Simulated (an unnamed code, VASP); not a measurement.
Two plane-wave programs on BeSe

```
Be Se
1.0
     3.87463    0.00000    0.00000
    -1.93731    3.35552    0.00000
     0.00000    0.00000    6.66149
Be Se
2 2
Direct
  0.33333 0.66667 0.25000
  0.66667 0.33333 0.75000
  0.66667 0.33333 0.25000
  0.33333 0.66667 0.75000
```

Change from the starting cell: epitaxial_xy strain +5.6%.

Alike in both runs: task single point; functional r2SCAN; k mesh 12 × 12 × 4; no spin polarisation.

|  | VASP | unnamed code |
| --- | --- | --- |
| version | VASP 6.6.1 | unnamed code |
| potentials or method | VASP PAW PBE potentials, release 64 (Be, Se) | plane waves, PAW |
| plane-wave cutoff (eV) | 520 | 500 |
| occupations | gaussian, width 0.01 eV | fixed |
| valence electrons in the cell | 16 | 36 |

The unnamed code gave:

- gap on the k mesh at the Fermi level (eV): 3.34
- pressure (GPa): -6.9
- largest component of the traceless stress (GPa): 6.79

Task: Which values does VASP return?

Result: gap on the k mesh at the Fermi level (eV): 3.34; pressure (GPa): -6.9; largest component of the traceless stress (GPa): 6.81.

The two sets of potentials don't hold the same shells in valence.

Caveats: the PAW data sets were made with another functional, which shifts forces and pressure a little (VASP). A k mesh can miss the band edges.
